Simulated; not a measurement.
**Structure search: one Cd₂Se₅ candidate**

The calculation used DFT PBE, scalar-relativistic, plane waves, PAW. Cutoff 420 eV, Gaussian smearing, Γ-centred meshes. Cell and atoms relax first on a coarse mesh, the cell is then made exact in the group found at 0.06 to 0.08 Å, and last on a converged mesh; the steps can't lower the symmetry of their start. No spin polarisation.

This trial cell of Cd₂Se₅ was written down by chemical analogy (P-3m1, No. 164). Its size is a guess.

```cif
data_structure
_symmetry_space_group_name_H-M 'P 1'
_symmetry_Int_Tables_number 1
_cell_length_a 4.3000
_cell_length_b 4.3000
_cell_length_c 11.3000
_cell_angle_alpha 90.000
_cell_angle_beta 90.000
_cell_angle_gamma 120.000
_cell_volume 180.94
loop_
_atom_site_label
_atom_site_type_symbol
_atom_site_fract_x
_atom_site_fract_y
_atom_site_fract_z
_atom_site_occupancy
Cd1 Cd 0.33333 0.66667 0.11500 1
Cd2 Cd 0.66667 0.33333 0.88500 1
Se1 Se 0.66667 0.33333 0.13500 1
Se2 Se 0.33333 0.66667 0.86500 1
Se3 Se 0.33333 0.66667 0.37000 1
Se4 Se 0.66667 0.33333 0.63000 1
Se5 Se 0.00000 0.00000 0.50000 1
```

The zero of energy is the elements' standard structures at the same level; no fitted shifts are applied.

Task: Where does the relaxation end?

Result: The symmetry stays P-3m1 (No. 164). The volume per atom grows by 11.4 %, from 25.8 to 28.8 Å³. The shortest distance goes from 2.49 Å (Cd–Se) to 2.60 Å (Cd–Se). The ratio c/a of the conventional cell changes by a factor of 1.18. Conventional cell: a = 4.219 Å, c = 13.073 Å. Around Cd lie 3 Se at 2.60 Å, 1 Se at 2.98 Å and 3 Cd at 3.19 Å; Se on a site of symmetry 3m has 3 Cd at 2.60 Å and 1 Cd at 2.98 Å; Se on a second site of symmetry 3m has 3 Se at 2.79 Å; around Se on a site of symmetry -3m lie 6 Se at 2.79 Å.

```
Cd Se
1.0
     4.21916    0.00000    0.00000
    -2.10958    3.65390    0.00000
     0.00000    0.00000   13.07316
Cd Se
2 5
Direct
  0.33333 0.66667 0.07885
  0.66667 0.33333 0.92115
  0.66667 0.33333 0.14898
  0.33333 0.66667 0.85102
  0.33333 0.66667 0.39582
  0.66667 0.33333 0.60418
  0.00000 0.00000 0.50000
```

Task: Give its energy and gap.

Result:

| Item | Value |
| --- | --- |
| Energy over the elements | −0.13 eV/atom |
| Gap on the 12×12×4 mesh of the 7-atom cell | 0 eV (the bands meet within 0.015 eV) |

The last run used Gaussian smearing of 0.10 eV. Weakly bound directions are ill-defined at this level, which has no dispersion term. The zero gap may come from the functional, which often closes small gaps, or the cell may be a true semimetal. The reference form of Se is held partly by dispersion forces, which this level lacks. Symmetry constrained the relaxation, so the result can be a saddle point. Another cell of the same search, in Cm, lies 105 meV/atom lower, so this cell isn't the stable form at this level.

Run times: 3 of the runs behind this (PBE cell relaxation; inputs of 7 atoms) needed 2 to 11 min of wall time each, on one thread of AMD EPYC 9R45 (Zen 5) or Arm Neoverse N1. Launch command: `dft run input.yaml --threads 1 --pin off --max-ram 2560MiB --backend cpu --events-out ev --progress --plain --runs-dir out`. The hosts were shared, so the times are rough. The program was a development build.
